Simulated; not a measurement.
**Structures of Ge$_{2}$As: which is lowest?**

Plane-wave DFT with scalar-relativistic PAW potentials, cutoff 420 eV, Γ-centred meshes chosen by cell and gap, Gaussian smearing with energies taken to zero width. Every cell was relaxed (cell and atoms) in a run of its own, within the symmetry of its start. Functional: PBE.

Relaxed structures (starts from databases or built by putting these elements on another compound's sites):
A. Fm-3m, 3 atoms in the computed cell, a = 6.497 Å; sites (symmetry × multiplicity) Ge -43m × 8, As m-3m × 4; start: built
B. I4_1/amd, 6 atoms in the computed cell, a = 5.262 Å, c = 8.519 Å; sites (symmetry × multiplicity) Ge 2mm. × 8, As -4m2 × 4; start: built
C. P6_3/mmc, 6 atoms in the computed cell, a = 3.779 Å, c = 9.983 Å; sites (symmetry × multiplicity) Ge 3m. × 4, As -6m2 × 2; start: built
D. I4/mmm, 3 atoms in the computed cell, a = 3.431 Å, c = 10.099 Å; sites (symmetry × multiplicity) Ge 4mm × 4, As 4/mmm × 2; start: built

**Question.** Rank them by energy. Could pressure change the order?

**Answer.**
```tsv
structure	group	E − E(lowest) (meV/atom)	V (Å³/atom)	gap on mesh (eV)
B	I4_1/amd	0.0	19.66	0.00
C	P6_3/mmc	8.5	20.58	0.00
D	I4/mmm	126	19.81	0.00
A	Fm-3m	202	22.86	0.00
```

B is lowest, 8 meV/atom under C. The lowest is also the densest of these, so pressure wouldn't bring one of the others in at first order. Other structures may lie lower than all of these, and vibrations aren't counted.

Time and hardware: 4 timed runs behind this (PBE cell relaxation; inputs of 3 to 6 atoms) took 37 s to 9 min of wall time each, on one thread of Arm Neoverse V1 or Intel Xeon Platinum 8488C (Sapphire Rapids). Launch command: `dft run input.yaml --threads 1 --pin off --max-ram 2560MiB --backend cpu --events-out ev --progress --plain --runs-dir out`. The hosts were shared with other jobs. The program was a development build.
